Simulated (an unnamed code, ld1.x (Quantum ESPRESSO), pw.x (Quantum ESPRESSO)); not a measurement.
Equation-of-state test of one RRKJ potential (niobium (Nb))

niobium, norm-conserving RRKJ (Kleinman–Bylander form), made with ld1.x (Quantum ESPRESSO) 7.5 (PBE, scalar-relativistic). Core [Kr], reference 4d4 5s1 5p0. Waves: 5p (bound, empty): rc 3.95 bohr; 4d (bound): rc 1.45 bohr; 5s (bound): rc 3.15 bohr. Local part: the s channel. Core correction: a·sin(br)/r model core inside 0.85 bohr.

Atomic tests: cutoffs needed: 35 Ry and 80 Ry (the cutoffs (Ry, on a coarse ladder) from which the occupation-weighted sum of valence levels, in a spherical-Bessel basis at the reference potential, stays within 10 and 1 mRy of its value at 400 Ry); ghost test: no extra level below or beside the all-electron valence levels (p, d, s, f tested) (spherical-Bessel basis up to 400 Ry, 20 bohr box); largest excitation error: -657 meV (all-electron minus pseudo) for 4d2 5s0 5p0, out of 7 test configurations.

Crystal test: bcc Nb in pw.x 7.5, no spin, 14³ k-points, Fermi–Dirac smearing 0.01 Ry, cutoffs 100/400 Ry. The lattice is a test structure that the element need not adopt, and mesh and smearing are coarse.

pw.x input:

```
&control
  calculation='scf', prefix='x', pseudo_dir='./', outdir='./tmp', tstress=.true., disk_io='low'
/
&system
  ibrav=0, nat=1, ntyp=1, ecutwfc=100, ecutrho=400, nbnd=9,
  occupations='smearing', smearing='fd', degauss=0.01
/
&electrons
  conv_thr=1e-09, mixing_beta=0.4, electron_maxstep=70
/
ATOMIC_SPECIES
Nb 1.0 Nb.UPF
CELL_PARAMETERS angstrom
  -1.65641822 1.65641822 1.65641822
  1.65641822 -1.65641822 1.65641822
  1.65641822 1.65641822 -1.65641822
ATOMIC_POSITIONS crystal
Nb 0.0000 0.0000 0.0000
K_POINTS automatic
14 14 14 0 0 0
```

```bash
pw.x < Nb.scf.in > Nb.scf.out
```

Question: How does the run end?

Answer: It converges; the pressure is 4.93 GPa against 0.16 GPa from all-electron LAPW. The largest radius (3.95 bohr) exceeds half the bond length (2.71 bohr), so the spheres overlap, which is one possible source of error among others. This is a poor potential for the solid. The log shows:

```
     number of Kohn-Sham states=            9
     kinetic-energy cutoff     =     100.0000  Ry
     charge density cutoff     =     400.0000  Ry
     scf convergence threshold =      1.0E-09
     Exchange-correlation= PBE
     number of k points=   104  Fermi-Dirac smearing, width (Ry)=  0.0100
     iteration #  1     ecut=   100.00 Ry     beta= 0.40
     total energy              =     -27.66141725 Ry
     estimated scf accuracy    <       0.08653925 Ry
     iteration #  2     ecut=   100.00 Ry     beta= 0.40
     total energy              =     -27.65884436 Ry
     estimated scf accuracy    <       0.01347245 Ry
     iteration #  3     ecut=   100.00 Ry     beta= 0.40
     total energy              =     -27.66136588 Ry
     estimated scf accuracy    <       0.00017747 Ry
     iteration #  4     ecut=   100.00 Ry     beta= 0.40
     total energy              =     -27.66135449 Ry
     estimated scf accuracy    <       0.00013813 Ry
     iteration #  5     ecut=   100.00 Ry     beta= 0.40
     total energy              =     -27.66137957 Ry
     estimated scf accuracy    <       0.00000032 Ry
     iteration #  6     ecut=   100.00 Ry     beta= 0.40
     total energy              =     -27.66137980 Ry
     estimated scf accuracy    <       0.00000009 Ry
     iteration #  7     ecut=   100.00 Ry     beta= 0.40
     total energy              =     -27.66137982 Ry
     estimated scf accuracy    <          3.5E-09 Ry
     iteration #  8     ecut=   100.00 Ry     beta= 0.40
     the Fermi energy is    11.0065 ev
!    total energy              =     -27.66137982 Ry
     estimated scf accuracy    <          7.1E-10 Ry
     smearing contrib. (-TS)   =      -0.00637860 Ry
     The total energy is F=E-TS. E is the sum of the following terms:
     one-electron contribution =       8.35343720 Ry
     hartree contribution      =       0.14860431 Ry
     xc contribution           =     -21.62418365 Ry
     ewald contribution        =     -14.53285909 Ry
     convergence has been achieved in   8 iterations
          total   stress  (Ry/bohr**3)                   (kbar)     P=       49.28
```

Time and hardware: one of the runs behind this took 1.5 s of wall time on one thread of Arm Neoverse V1. The machine was shared with other jobs.
